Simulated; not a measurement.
Computed with DFT PBE, scalar-relativistic, plane waves, PAW. Settings: cutoff 420 eV, Γ-centred meshes spaced at most about 0.3 Å⁻¹, and about 0.25 Å⁻¹ or finer for metals (2π included), Gaussian smearing. No spin polarisation.

Temperature and zero-point effects are left out.

Question: Order these relaxed structures of Al₂BP₃ by energy, lowest first, with the energy over the lowest of them.
1. Space group I-4m2 (No. 119), tetragonal, a = 3.623 Å, c = 16.111 Å. Around Al lie 4 P at 2.33–2.35 Å; B is surrounded by 4 P at 2.11 Å; P on a site of symmetry 2mm has 2 B at 2.11 Å and 2 Al at 2.35 Å; P on a site of symmetry -4m2 is surrounded by 4 Al at 2.33 Å.
2. Space group P-3m1 (No. 164), trigonal, a = 3.410 Å, c = 8.397 Å. Al has 3 B at 2.22 Å and 3 P at 2.68 Å; B is surrounded by 6 Al at 2.22 Å; around P on a site of symmetry -3m lie 6 P at 2.39 Å; around P on a site of symmetry 3m lie 3 P at 2.39 Å and 3 Al at 2.68 Å.
3. Space group P4/mmm (No. 123), tetragonal, a = 2.971 Å, c = 9.066 Å. Al has 8 P at 2.64–2.77 Å, 1 B at 2.94 Å, 4 Al at 2.97 Å and 1 Al at 3.20 Å; B is surrounded by 8 P at 2.39 Å, 2 Al at 2.94 Å and 4 B at 2.97 Å; around P on a site of symmetry 4mm lie 1 P at 2.27 Å, 4 B at 2.39 Å, 4 Al at 2.77 Å, 4 P at 2.97 Å and 1 P at 3.40 Å; P on a site of symmetry 4/mmm has 8 Al at 2.64 Å, 4 P at 2.97 Å and 2 P at 3.40 Å.

Answer: 1 (0 meV/atom), 2 (463 meV/atom), 3 (875 meV/atom). Cell 2 holds P–P nets (shortest 2.39 Å); cell 3 holds P–P pairs (shortest 2.27 Å) (bonds between like non-metal atoms; other contacts aren't counted). All come from invented guesses.

Cells relaxed within their symmetry can be saddle points. Some candidate types were left out of the draw beforehand, so a known form may be missing.
